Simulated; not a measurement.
input.yaml

```yaml
crystal:
  lattice:
    - [5.202138315, 0.0, 0.0]
    - [-2.6010691575, 4.5051839348, 0.0]
    - [0.0, 0.0, 2.9849548688]
  atoms:
    - { symbol: Ge, position: [0.0, 0.0, 0.0] }
    - { symbol: Ge, position: [0.3333333333, 0.6666666667, 0.5] }
    - { symbol: Ge, position: [0.6666666667, 0.3333333333, 0.5] }
hamiltonian:
  xc: blyp
  pseudopotentials:
    kind: paw
    paw:
      Ge: "pseudopotentials/Ge.paw"
basis:
  ecutwfc: 420
  fft_grid_basis: typed
kpoints:
  mp_grid: { grid: [8, 8, 12], shift: [0, 0, 0] }
magnetization:
  spin_polarized: false
scf:
  occupations: { method: fermi_dirac, width: 0.1 }
  lower_state_search: "off"
output:
  stress: true
  write_density: true
  write_potential: true
  elf: true
  volumetric_format: npy
```

and its output:

```
Engine: dft, aarch64-unknown-linux-gnu
Pseudopotentials: kind: paw
Pseudopotential: Ge, paw, valence charge 14, recommended cutoff 420 eV (normal) 
Functional definition: BLYP
  parameter beta = 0.0042
  parameter a = 0.04918
  parameter b = 0.132
  parameter c = 0.2533
  parameter d = 0.349
  exchange = b88_x(beta = beta)
  correlation = lyp_c(a = a, b = b, c = c, d = d)
Crystal: 3 atoms, lattice volume = 69.957 Å³
Basis set: ecut = 420 eV, 1323 PW (Γ), exchange–correlation on 72×72×40 points (8 copies of the dense FFT grid, shifted against one another)
Bands: 26, of which v1, the nominal top of the filled ones, is band 21 counted from 1 (20 counted from 0)
Symmetry: 24 space group operations
Space group: P6/mmm (ITA 191), of the structure as read, at distance tolerance 4.1e-5 Å
k-points: 70 of 768
Non-local potential: Ge, projectors of the file, l = 0: 2, l = 1: 2, l = 2: 3, l = 3: 1
PAW form: soft (Blöchl's): semilocal exchange-correlation on the pseudo side does not see the compensation charge
PAW frozen core: Ge, regenerated for the run's functional, and the local potential with it (the file was generated under x = pbe(κ = 0.804, μ = 0.2195149727645171), c = pbe(β = 0.06672455060314922))
PAW one-centre angular grid: Ge, 590 points (default); XC on 64 Gauss nodes
Initial density: superposition of atomic densities (neutral atoms: chi_scale 0, normalization atom), corrected by the library's trained network
Initial wavefunctions: pseudopotential atomic-orbital guess
Functional: x = b88, c = lyp
SCF iter   1: F=—  HF=-12914.144046 eV  |F-HF|=—  |Δ(HF+E_count)|=         —  Δρ=7.60e-3  dr2=3.63e-2  ethr=1.77e-3  ⟨swp⟩=5.7  Hψ=6706  notcnv=0
SCF iter   2: F=—  HF=-12914.136765 eV  |F-HF|=—  |Δ(HF+E_count)|=   7.28e-3  Δρ=4.78e-3  dr2=1.77e-2  ethr=8.65e-5  ⟨swp⟩=1.0  Hψ=2380  notcnv=0
SCF iter   3: F=—  HF=-12914.132933 eV  |F-HF|=—  |Δ(HF+E_count)|=   3.83e-3  Δρ=6.92e-4  dr2=3.28e-4  ethr=4.22e-5  ⟨swp⟩=2.0  Hψ=2253  notcnv=0
SCF iter   4: F=—  HF=-12914.132677 eV  |F-HF|=—  |Δ(HF+E_count)|=   2.56e-4  Δρ=5.38e-4  dr2=1.05e-4  ethr=7.80e-7  ⟨swp⟩=2.0  Hψ=2875  notcnv=0
SCF iter   5: F=—  HF=-12914.132715 eV  |F-HF|=—  |Δ(HF+E_count)|=   3.78e-5  Δρ=1.16e-4  dr2=8.18e-6  ethr=2.51e-7  ⟨swp⟩=2.0  Hψ=2956  notcnv=0
SCF iter   6: F=—  HF=-12914.132699 eV  |F-HF|=—  |Δ(HF+E_count)|=   1.63e-5  Δρ=5.55e-5  dr2=2.23e-6  ethr=1.95e-8  ⟨swp⟩=2.0  Hψ=3305  notcnv=0
SCF iter   7: F=—  HF=-12914.132701 eV  |F-HF|=—  |Δ(HF+E_count)|=   1.85e-6  Δρ=1.90e-5  dr2=3.47e-7  ethr=5.30e-9  ⟨swp⟩=2.0  Hψ=3304  notcnv=0
SCF iter   8: F=-12914.132701 eV  HF=-12914.132701 eV  |F-HF|=2.88e-9  |Δ(HF+E_count)|=   2.63e-7  Δρ=4.24e-6  dr2=1.87e-8  ethr=2.38e-10  ⟨swp⟩=8.7  Hψ=11252  notcnv=0
SCF 1 converged in 8 iterations: F = -12914.132701 eV  dr2 = 1.87e-8
SCF converged after 8 iterations
Free energy (F): -12914.132701 eV
Harris-Foulkes:  -12914.132701 eV  (|F-HF|=2.88e-9)
Internal energy: -12914.081280 eV  (E = F + TS)
E sigma→0 (E₀):  -12914.106991 eV
Entropy (-TS):   -0.051421 eV (-17.140 meV/atom)
Fermi energy:    8.577354 eV
--- Per-component energies (eV) ---
  E_band       = -439.548456
  E_kinetic    = 326.718978
  E_local      = -6893.194877  (includes V_loc(G=0)·N_el)
  E_nonlocal   = 1228.614088
  E_hartree    = 2996.688030
  E_xc         = -220.640694
  E_vxc        = -184.252333  (∫ρ·V_xc dr)
  E_paw        = -6080.126883  (= ΣΔE_a)
  E_vpaw       = -910.811717  (= ΣTr[D̂ρ^β])
  E_aug_tail   = 0.001063  (compensation charges beyond the density's cutoff)
  E_ewald      = -4272.472991
  E_core_change = 0.332005  (= ΣΔE_core)
  E_smearing   = -0.051421  (= −TS)
  E_closure    = 0.000000  (closes the sum)
  Σ components = -12914.132701   (vs F -12914.132701, Δ=0.00e0)
--- Stress (GPa, compression-positive) ---
       -3.172755       0.000000       0.000000
       -0.000000      -3.172755       0.000000
        0.000000       0.000000      -3.103641
  P = ⅓ Tr σ = -3.1497 GPa (-31.497 kbar)
--- Band table (eV; the first three rows and the last of 70) ---
  k-point 0: bands = ["-16.3621", "-16.3412", "-16.3412", "-16.3048", "-16.3048", "-16.0976", "-16.0649", "-16.0579", "-16.0579", "-16.0314", "-16.0314", "-16.0261", "-16.0261", "-16.0094", "-16.0094", "-2.9878", "1.5053", "1.8309", "6.2270", "6.2270", "6.3182", "6.3182", "12.7852", "15.1511", "15.1511", "16.2479"]
  k-point 1: bands = ["-16.3562", "-16.3411", "-16.3411", "-16.3069", "-16.3069", "-16.0918", "-16.0588", "-16.0578", "-16.0578", "-16.0311", "-16.0311", "-16.0282", "-16.0282", "-16.0112", "-16.0112", "-2.8772", "1.5903", "1.9345", "6.3275", "6.3275", "6.4328", "6.4328", "11.5644", "15.1031", "15.1031", "15.3369"]
  k-point 2: bands = ["-16.3407", "-16.3407", "-16.3399", "-16.3126", "-16.3126", "-16.0760", "-16.0572", "-16.0572", "-16.0420", "-16.0338", "-16.0338", "-16.0303", "-16.0303", "-16.0163", "-16.0163", "-2.5465", "1.8300", "2.2429", "6.6219", "6.6219", "6.7745", "6.7745", "9.5479", "13.5058", "13.6693", "14.8556"]
  k-point 69: bands = ["-16.3380", "-16.3378", "-16.3351", "-16.3351", "-16.2736", "-16.0748", "-16.0607", "-16.0525", "-16.0498", "-16.0457", "-16.0438", "-16.0346", "-16.0076", "-15.9861", "-15.9829", "1.7138", "2.0378", "2.1499", "4.9104", "5.3126", "5.8850", "9.4094", "10.6553", "10.8564", "11.4712", "11.5495"]
```

Run time: the BLYP equation of state behind this (3 atoms in its input) needed 8.8 s on 2 threads of Arm Neoverse N1. The host was shared, and the program was a development build.
